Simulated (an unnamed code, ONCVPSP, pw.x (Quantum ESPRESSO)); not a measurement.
# pw.x on bcc Ni: one setting changed

Potential: optimised norm-conserving Vanderbilt (ONCV), ONCVPSP 4.0.1.1 (patched build), PBE; core [Ne], reference 3s2 3p6 3d8 4s1.75 4p0.25; waves: 3s+4s: rc 1.05 bohr, ncon 4, nbas 9, qcut 14.1 1/bohr, 2 projectors; 3p+4p: rc 1.50 bohr, ncon 4, nbas 7, qcut 10.7 1/bohr, 3 projectors, debl 2.4 Ha; 3d: rc 1.20 bohr, ncon 3, nbas 7, qcut 12.7 1/bohr, 1 projector; local part: polynomial inside 0.80 bohr (lpopt 2, dvloc0 0 Ha); core correction: Teter function, fcfact 1.6, rcfact 1.75.

The reference run (k-mesh 16³, cutoffs 170/680 Ry, Fermi–Dirac 0.01 Ry, mixing_beta 0.4, conv_thr 1e-9, no spin) gives 0.09 GPa at 10.983 Å³/atom, where all-electron LAPW gives -0.48 GPa. This run, with its own iteration cap, changes k-mesh points per axis to 1, a wrong or extreme entry chosen on purpose.

```
&control
  calculation='scf', prefix='x', pseudo_dir='./', outdir='./tmp', tstress=.true., disk_io='none'
/
&system
  ibrav=0, nat=1, ntyp=1, ecutwfc=170, ecutrho=680, nbnd=17,
  occupations='smearing', smearing='fd', degauss=0.01
/
&electrons
  conv_thr=1e-09, mixing_beta=0.4, electron_maxstep=70
/
ATOMIC_SPECIES
Ni 1.0 Ni.UPF
CELL_PARAMETERS angstrom
  -1.40029756 1.40029756 1.40029756
  1.40029756 -1.40029756 1.40029756
  1.40029756 1.40029756 -1.40029756
ATOMIC_POSITIONS crystal
Ni 0.0000 0.0000 0.0000
K_POINTS automatic
1 1 1 0 0 0
```

```bash
pw.x < Ni.scf.in > Ni.scf.out
```

Question: How does the run end?

Answer: It converges in 8 iterations; the free energy moves by -9.24 eV/atom and the pressure by -50.09 GPa. The result is not a property of the crystal.

```
Message from routine setup:
     using ibrav=0 with symmetry is DISCOURAGED, use correct ibrav instead
     lattice parameter (alat)  =       4.5833  a.u.
     unit-cell volume          =      74.1170 (a.u.)^3
     number of electrons       =        18.00
     number of Kohn-Sham states=           17
     kinetic-energy cutoff     =     170.0000  Ry
     charge density cutoff     =     680.0000  Ry
     scf convergence threshold =      1.0E-09
     Exchange-correlation= PBE
     number of k points=     1  Fermi-Dirac smearing, width (Ry)=  0.0100
     iteration #  1     ecut=   170.00 Ry     beta= 0.40
     total energy              =    -340.86377683 Ry
     estimated scf accuracy    <       0.07477815 Ry
     iteration #  2     ecut=   170.00 Ry     beta= 0.40
     total energy              =    -340.86625406 Ry
     estimated scf accuracy    <       0.01862469 Ry
     iteration #  3     ecut=   170.00 Ry     beta= 0.40
     total energy              =    -340.86585854 Ry
     estimated scf accuracy    <       0.00335751 Ry
     iteration #  4     ecut=   170.00 Ry     beta= 0.40
     total energy              =    -340.86589110 Ry
     estimated scf accuracy    <       0.00000383 Ry
     iteration #  5     ecut=   170.00 Ry     beta= 0.40
     total energy              =    -340.86589222 Ry
     estimated scf accuracy    <       0.00000078 Ry
     iteration #  6     ecut=   170.00 Ry     beta= 0.40
     total energy              =    -340.86589231 Ry
     estimated scf accuracy    <       0.00000001 Ry
     iteration #  7     ecut=   170.00 Ry     beta= 0.40
     total energy              =    -340.86589232 Ry
     estimated scf accuracy    <          2.1E-09 Ry
     iteration #  8     ecut=   170.00 Ry     beta= 0.40
     the Fermi energy is    15.9858 ev
!    total energy              =    -340.86589232 Ry
     estimated scf accuracy    <          1.0E-10 Ry
     smearing contrib. (-TS)   =      -0.02809171 Ry
     The total energy is F=E-TS. E is the sum of the following terms:
     one-electron contribution =    -178.47917542 Ry
     hartree contribution      =     100.16955285 Ry
     xc contribution           =     -39.73302878 Ry
     ewald contribution        =    -222.79514925 Ry
     convergence has been achieved in   8 iterations
          total   stress  (Ry/bohr**3)                   (kbar)     P=     -500.01
     Message from routine punch:
     Nothing written, as per user request (disk_io='none')
```

The run took about 2.1 s on one core of a shared host (Neoverse-N1, 64 threads, 124 GiB, load 60).

Quantum ESPRESSO was version 7.5.
